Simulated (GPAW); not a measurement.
A run of GPAW 26.7.0 is set up as follows.

run.py

```python
from ase.filters import FrechetCellFilter
from ase.io import read, write
from ase.optimize import BFGS
from ase.units import GPa
from gpaw import GPAW, PW

atoms = read('NbW.xyz')

calc = GPAW(mode=PW(600),
            xc='PBE',
            kpts={'size': (9, 9, 9), 'gamma': True},
            occupations={'name': 'fermi-dirac', 'width': 0.05},
            nbands=26,
            convergence={'density': 1e-05, 'forces': 0.0001},
            maxiter=150,
            txt='gpaw.txt')
atoms.calc = calc
opt = BFGS(FrechetCellFilter(atoms, scalar_pressure=2 * GPa), trajectory='relax.traj', logfile='-')
done = opt.run(fmax=0.02, steps=60)
calc.write('gs.gpw')
write('result.traj', atoms)
print('Converged:', done)
print('Cell:', atoms.cell.cellpar().round(4))
print('Volume:', round(atoms.get_volume(), 4))
print(atoms.get_scaled_positions().round(5))
```

The input NbW.xyz:

```xyz
2
Lattice="0.0000000000 2.6793400000 2.6793400000 2.6793400000 0.0000000000 2.6793400000 2.6793400000 2.6793400000 0.0000000000" Properties=species:S:1:pos:R:3 pbc="T T T"
Nb     0.0000000000      0.0000000000      0.0000000000
W      2.6793400000      2.6793400000      2.6793400000
```

Potentials or basis: GPAW PAW data sets (gpaw-data 1.2.1), pw.

Launch:

```bash
$ OMP_NUM_THREADS=1 python run.py
```

Problem. Predict the space group after relaxing (to 0.05 Å).

Solution. Fm-3m (No. 225).

Problem. What does it give for the relaxed volume?

Solution. 18.96 Å³/atom.

Problem. Estimate the band gap on the k mesh.

Solution. None (metal or under the smearing width).

The path:
```
step  energy change (eV)  largest force (eV/Å)  pressure (GPa)  volume (Å³)
   1              0.0000                0.0000           -0.46        38.47
   2              0.0001                0.0000            0.62        38.23
   3              0.0025                0.0000            2.02        37.92
```

Caveat: the real-space grid changes only in steps as the cell moves. The run has no spin-orbit coupling, so splittings on W are missing.

The PBE cell relaxation behind this (2 atoms in its input) needed 82 s (wall time) on one thread of Arm Neoverse V1. The host was shared, so the time is rough.
